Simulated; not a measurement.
# Two states of NiCl2

```xyz
6
Lattice="6.0001 0.0000 0.0000 -1.0336 -3.3553 0.0000 0.0000 0.0000 17.4958" Properties=species:S:1:pos:R:3 pbc="T T T"
Ni    5.5366   -0.9251    1.6949
Ni    4.4463   -2.1092    4.4699
Cl    3.4346   -2.2082    2.0197
Cl    3.6342   -0.2860    5.5541
Cl    0.5163   -3.1131    0.9089
Cl    1.1676   -0.9792    3.7920
```

Method: r2SCAN; PAW, plane waves to 500 eV, 3×5×1 Γ-centred mesh, fermi-dirac occupations (width 0.1 eV), atoms fixed.

State A: Ni1 up, Ni2 up (collinear spin). State B: Ni1 up, Ni2 down (collinear spin).

Q: Which state is lower, and how do they differ?

A: State B is lower by 1.3 meV an atom at zero smearing.

```csv
state,free energy (meV/atom),largest moment in a small sphere (μB),net moment (μB/cell),gap on mesh (eV),pressure (GPa),largest force (eV/Å)
A,1.3,1.61,3.98,0.76,-2.5,3.12
B,0.0,1.61,0.00,0.77,-2.6,3.12
```

Origin: a slab in vacuum, so it need not be a known compound. Caveats: the exchange-correlation potential is rough where the density is thin; an odd or shifted mesh can miss the band edges, so this level's true gap may be smaller; atoms or cell far from equilibrium; gaps of Fe, Co and Ni magnets come out low on these datasets; stress is the mean over slab and vacuum.

Of two timed runs behind this (inputs of 6 atoms), the shorter took 2.5 min of wall time and the longer 2.7 min, on one thread (processor not recorded). The program was a development build.
